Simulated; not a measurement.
# TaSe2: what a guessed cell relaxes into

Where does this trial cell of TaSe2 go when cell and atoms are let free?

Program: an electronic-structure code. Level of theory: DFT PBE, scalar-relativistic, plane waves, PAW. These are calculated values, not measurements.

## Step 1: The starting structure

The structure is trigonal, space group P-3m1 (No. 164). The conventional cell has a = 3.502 Å, b = 3.502 Å, c = 29.562 Å, α = 90.00°, β = 90.00°, γ = 120.00°. Ta (site symmetry -3m) has 6 Se at 2.61 Å as nearest neighbours. Around Se (site symmetry 3m) lie 3 Ta at 2.61 Å.

As a file:

```
Ta Se
1.0
     3.50211    0.00000    0.00000
    -1.75106    3.03292    0.00000
     0.00000    0.00000   29.56219
Ta Se
1 2
Direct
  0.00000 0.00000 0.28753
  0.66667 0.33333 0.34339
  0.33333 0.66667 0.23167
```

The start is the relaxed end of an invented cell (made as: species swapped into a sheet of the TmS2 type), taken up again for a closer look.

It is a sheet, periodic along a and b, with vacuum along c; volumes and pressures of the box carry no meaning, and space groups named for it are those of the box.

## Step 2: A first look at the guess

File input.yaml:

```yaml
crystal:
  lattice:
    - [3.502112, 0.0, 0.0]
    - [-1.751056, 3.032918, 0.0]
    - [0.0, 0.0, 29.562191]
  atoms:
    - { symbol: Ta, position: [0.0, 0.0, 0.287529] }
    - { symbol: Se, position: [0.666667, 0.333333, 0.343386] }
    - { symbol: Se, position: [0.333333, 0.666667, 0.231673] }
  periodic: [true, true, false]
basis:
  ecutwfc: 420
kpoints:
  mp_grid: { grid: [6, 6, 1] }
hamiltonian:
  xc: pbe
scf:
  occupations: { method: gaussian, width: 0.1 }
  lower_state_search: "off"
output:
  forces: true
  stress: true
  eigenvalues: true
```

Run with:

```sh
dft run input.yaml --threads 1 --pin off --max-ram 3072MiB --backend cpu --events-out ev --progress --plain --runs-dir out
```

Output, cut to the lines that bear on the results:

```text
[...]
SCF converged after 7 iterations
Free energy (F): -20872.753322 eV
[...]
E sigma→0 (E₀):  -20872.744685 eV
Entropy (-TS):   -0.017273 eV (-5.758 meV/atom)
Fermi energy:    -4.515590 eV
[...]
--- Forces (eV/Å), atoms counted from 1 ---
  atom   1  Ta    -0.00000000     0.00000000     0.00000000
  atom   2  Se    -0.00000000     0.00000000    -0.03150563
  atom   3  Se     0.00000000    -0.00000000     0.03150563
[...]
--- 2D stress c σ (N/m, compression-positive) ---
        0.316009       0.000000       0.000000
        0.000000       0.316009       0.000000
        0.000000       0.000000       0.000000
  P = ½ c Tr σ = 0.3160 N/m
--- Band table (eV; the first three rows and the last of 7) ---
[...]
```

Wall time 8.7 s (1 thread of Intel Xeon Platinum 8259CL at 2.50GHz (Skylake/Cascade Lake), shared host); peak memory 0.55 GiB.

The probe gives largest force 0.03 eV/Å, gap on this mesh none (metal). The coarse relaxation is skipped.

## Step 3: Spin check on a coarse mesh

input.yaml, as its differences from that of step 2:

```diff
@@ -6,3 +6,3 @@
   atoms:
-    - { symbol: Ta, position: [0.0, 0.0, 0.287529] }
+    - { symbol: Ta, position: [0.0, 0.0, 0.287529], spin: 1.0 }
     - { symbol: Se, position: [0.666667, 0.333333, 0.343386] }
@@ -23 +23,4 @@
   eigenvalues: true
+  populations: true
+magnetization:
+  spin_polarized: true
```

Run with:

```sh
dft run input.yaml --threads 1 --pin off --max-ram 3072MiB --backend cpu --events-out ev --progress --plain --runs-dir out
```

Output, cut to the lines that bear on the results:

```text
[...]
SCF converged after 18 iterations
Magnetization: 0.0001 μB (22.5001 up, 22.4999 down)
Absolute magnetization: 0.0001 μB (∫|ρ↑−ρ↓|, with the PAW one-centre terms)
Spin contamination: 0.0000 ħ² per cell (⟨S²⟩ above its minimum at these occupations)
Per-site moments (μB) at R_I (Å): [(7.748682045383532e-5, 1.0768429340706651), (4.085302376195714e-6, 1.0768429340706651), (4.08530237653461e-6, 1.076842934070666)]
Free energy (F): -20872.753322 eV
[...]
E sigma→0 (E₀):  -20872.744685 eV
Entropy (-TS):   -0.017273 eV (-5.758 meV/atom)
Fermi energy:    -4.515630 eV
[...]
--- Forces (eV/Å), atoms counted from 1 ---
  atom   1  Ta     0.00000000    -0.00000000     0.00000000
  atom   2  Se    -0.00000000     0.00000000    -0.03145338
  atom   3  Se     0.00000000    -0.00000000     0.03145338
[...]
--- 2D stress c σ (N/m, compression-positive) ---
        0.316268      -0.000000       0.000000
       -0.000000       0.316268       0.000000
        0.000000       0.000000       0.000000
  P = ½ c Tr σ = 0.3163 N/m
--- Band table (eV; the first three rows and the last of 14) ---
[...]
--- Löwdin populations: 3 sites ---
  site symbol       q [e]    m [muB]
     0     Ta     12.4571     0.0001
     1     Se     16.1813     0.0000
     2     Se     16.1813     0.0000
  spilling = 0.004008 (of n_electrons = 45.000000)
```

Run time: 24 s. Hardware: 1 thread of Intel Xeon Platinum 8259CL at 2.50GHz (Skylake/Cascade Lake), shared host; peak memory 0.63 GiB.

Per atom:

| atom | Löwdin electrons |
| --- | --- |
| Ta1 | 12.46 |
| Se2 | 16.18 |
| Se3 | 16.18 |

The Löwdin counts miss 0.18 of the 45 electrons, which the atomic orbitals do not span, so they are no charges.

The same cell is solved with trial moments on Ta. The largest site moment that stays is 0.00 μB and the cell's total 0.00 μB. The workflow keeps spin only above 0.25 μB on a site, so the next run goes without spin.

## Step 4: Full relaxation

File input.yaml:

```yaml
crystal:
  lattice:
    - [3.502112, 0.0, 0.0]
    - [-1.751056, 3.032918, 0.0]
    - [0.0, 0.0, 29.562191]
  atoms:
    - { symbol: Ta, position: [0.0, 0.0, 0.287529] }
    - { symbol: Se, position: [0.666667, 0.333333, 0.343386] }
    - { symbol: Se, position: [0.333333, 0.666667, 0.231673] }
  periodic: [true, true, false]
basis:
  ecutwfc: 420
kpoints:
  mp_grid: { grid: [18, 18, 1] }
hamiltonian:
  xc: pbe
scf:
  occupations: { method: gaussian, width: 0.1 }
output:
  forces: true
  stress: true
  eigenvalues: true
  write_density: true
  write_potential: true
  elf: true
  volumetric_format: npy
relax:
  adjacent_minimum: "off"
  f_tol: 0.01
  max_steps: 80
  cell: { stress_2d_tol: 0.02 }
```

Run with:

```sh
dft run input.yaml --threads 1 --pin off --max-ram 3072MiB --backend cpu --events-out ev --progress --plain --runs-dir out
```

Output, cut to the lines that bear on the results:

```text
Warning: the atoms were moved onto the symmetric positions of the space group found under crystal.symmetry.tolerance 1.0e-5 (fractional; no operation is sought that the atoms, as they stand in a round, miss by more than twice it, and no atom is moved by as much as it), and the run uses [...]
Warning: RAYON_NUM_THREADS=1 ignored (pool sized by the plan → 1); use --threads N
[...]
Pseudopotentials: kind: paw
Pseudopotential: Ta, paw, valence charge 13, recommended cutoff 420 eV (normal), Ta.paw
Pseudopotential: Se, paw, valence charge 16, recommended cutoff 420 eV (normal), Se.paw
Functional definition: PBE
[...]
Crystal: 3 atoms, lattice volume = 313.998 Å³
Basis set: ecut = 420 eV, 6141 PW (Γ), exchange–correlation on 48×48×400 points (8 copies of the dense FFT grid, shifted against one another)
Bands: 27, of which v1, the nominal top of the filled ones, is band 23 counted from 1 (22 counted from 0)
Symmetry: 12 space group operations
Space group: P-3m1 (ITA 164), of the structure as read, at distance tolerance 6.8e-5 Å
k-points: 37 of 324
[...]
WARN: The output density's exchange-correlation potential varies sharply where the density is thin. Do not read a vacuum level from v_tot or v_xc, or from such a field of the output density. On a cell that repeats whose density bears no net charge and no dipole along the vacuum's axis use [...]
SCF converged after 6 iterations
Free energy (F): -20872.794734 eV
[...]
E sigma→0 (E₀):  -20872.790946 eV
Entropy (-TS):   -0.007576 eV (-2.525 meV/atom)
Fermi energy:    -4.664878 eV
[...]
--- Forces (eV/Å), atoms counted from 1 ---
  atom   1  Ta     0.00000000     0.00000000     0.00000000
  atom   2  Se     0.00000000     0.00000000     0.00008053
  atom   3  Se     0.00000000    -0.00000000    -0.00008053
[...]
--- 2D stress c σ (N/m, compression-positive) ---
       -0.002134       0.000000       0.000000
        0.000000      -0.002134       0.000000
        0.000000       0.000000       0.000000
  P = ½ c Tr σ = -0.0021 N/m
--- Band table (eV; the first three rows and the last of 37) ---
[...]
--- Relaxed structure (1 steps of the walk, 1 accepted, 1 SCFs on fresh bases) ---
  F+E_penalty+E_count = -20872.79473377 eV   max|allowed force component| = 8.053e-5 eV/Å   (the final SCF, on the basis selected at the relaxed cell)
  cell:  # Å, volume = 313.9983 Å³
    - [3.5021120237300614, 0.0, 0.0]
    - [-1.7510560118650307, 3.032917979449164, 0.0]
    - [0.0, 0.0, 29.562191]
  atoms:
    - { symbol: Ta, position: [0.0, 0.0, 0.2875293333333334] }
    - { symbol: Se, position: [0.6666666666666666, 0.3333333333333333, 0.34338583333333333] }
    - { symbol: Se, position: [0.3333333333333333, 0.6666666666666666, 0.23167283333333336] }
```

Run time: 45 s. Hardware: 1 thread of Intel Xeon Platinum 8259CL at 2.50GHz (Skylake/Cascade Lake), shared host; peak memory 0.69 GiB.

Step by step:

| step | energy from step 1 (eV/cell) | largest force component (eV/Å) | area (Å²) |
| --- | --- | --- | --- |
| 1 | 0.0000 | 0.0002 | 10.622 |
| 2 | 0.0000 | 0.0001 | 10.622 |

Step 1 is the start. The plane-wave basis is chosen anew at step 2, where the geometry repeats and the energy can jump.

|  | before | after |
| --- | --- | --- |
| a (Å) | 3.502 | 3.502 |
| b (Å) | 3.502 | 3.502 |
| γ (°) | 120.0 | 120.0 |
| area (Å²/atom) | 3.54 | 3.54 |
| thickness between outermost nuclei (Å) | 3.30 | 3.30 |
| shortest distance (Å) | 2.611 | 2.611 |
| layer group | p-3m1 (No. 72) | p-3m1 (No. 72) |

Density in a lattice plane of the grid's cell (edges 3.50 and 29.56 Å, at 0.000 of the third edge), which holds Ta.

Values in e/Å³, 12 rows by 6 columns:
```
0.00 0.00 0.00 0.00 0.00 0.00
0.00 0.00 0.00 0.00 0.00 0.00
0.00 0.00 0.00 0.00 0.00 0.00
0.00 0.00 0.00 0.00 0.00 0.00
0.00 0.00 0.00 0.00 0.00 0.00
0.00 0.00 0.00 0.00 0.00 0.00
0.00 0.00 0.00 0.00 0.00 0.00
0.19 0.22 0.35 0.46 0.35 0.22
0.34 0.29 0.33 0.39 0.34 0.29
0.00 0.00 0.01 0.01 0.01 0.00
0.00 0.00 0.00 0.00 0.00 0.00
0.00 0.00 0.00 0.00 0.00 0.00
```
Columns run along the first of these edges and rows up along the second, over one cell in 6 and 12 even steps from the bottom left corner. Atoms in the plane (fractional): Ta at (0.00, 0.29).

ELF in the same plane.

Ten even steps from ' ' (0.00) to '@' (0.73):
```
            
            
            
            
            
            
            
            
            
            
            
    ::==::  
..==@@@@@@==
**@@::++::@@
..::%%@@%%::
  ..##@@##..
            
            
            
            
```
Columns run along the first of these edges and rows up along the second, over one cell in 6 and 20 even steps from the bottom left corner. Atoms in the plane (fractional): Ta at (0.00, 0.29).

Both are smooth fields of the valence electrons: close to the nuclei they are not physical.

Maxima of ELF outside the ion cores: 0.88 beside Se, off the lines to its neighbours, 0.9 Å from Se.

## Step 5: Outcome

| quantity | value |
| --- | --- |
| symmetry at the end (tolerance 0.05 Å) | layer group p-3m1 (No. 72) |
| relaxed cell | a = 3.502 Å, b = 3.502 Å, γ = 120.0° |
| area | 3.54 Å²/atom |
| thickness between outermost nuclei | 3.30 Å |
| energy over the elements | -0.79 eV/atom |
| gap on the mesh | none (metal) |

The layer group p-3m1 (No. 72) is kept, at nearly the size of the first guess. A negative formation energy is needed for stability but isn't enough; other structures and compounds were not set against it here. No finished test with a distortion of lower symmetry is shown, so the end may be a saddle point. The runs treat Ta without spin-orbit coupling. A spin-polarised run here lost its starting moments, which speaks against magnetism, though one start doesn't rule it out. Other magnetic orders were not searched. The last relaxation has no spin, and with this many d or unpaired electrons a magnetic state may lie lower.
